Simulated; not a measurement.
# SnS: the effect of exact exchange

The system is SnS.

```xyz
2
Lattice="3.6632 0.0000 0.0000 0.0000 3.6632 0.0000 0.0000 0.0000 3.6632" Properties=species:S:1:pos:R:3 pbc="T T T"
Sn    0.0000    0.0000    0.0000
S     1.8316    1.8316    1.8316
```

The cell was built by a generator and needn't be a form met in nature.

Alike in all runs:

```yaml
Program: an electronic-structure code
Task: single point
Functional: HSE06 form with a typed share of exact exchange
Potentials_or_basis: built-in PAW
Cutoff: "420 eV (not typed: the program's choice for these potentials)"
k_mesh: 4 × 4 × 4
Occupations: fermi-dirac, width 0.05 eV
Spin: no spin polarisation
```

```tsv
exact exchange	pressure (GPa)
0.05	-4.8
0.1	-5.1
0.15	-5.5
0.2	-5.8
0.25	-6.2
0.3	-6.5
0.4	?
0.5	-7.7
```

Q: What does the run with exact exchange 0.4 give?

A: Pressure -7.1 GPa.

Worked out: A straight line through the other rows of the pressure, of slope -6.51 GPa per unit of exact exchange, gives -7.1 GPa, against the run's -7.1.

Caveats: all runs use coarse meshes; the PAW data sets come from PBE, with cores solved anew for the run's functional, which leaves a small shift of forces and pressure; the thresholds are loose for stress.

Cost: 8 timed runs behind this (inputs of 2 atoms) took 9.9 to 18 s of wall time each (median 16 s), on 2 threads of Arm Neoverse V1 or Intel Xeon Platinum 8259CL (Skylake/Cascade Lake). Launch command: `dft run input.yaml --threads 2 --pin off --max-ram 5632MiB --backend cpu --events-out ev --progress --plain --runs-dir out`. The hosts were shared, and the program was a development build.
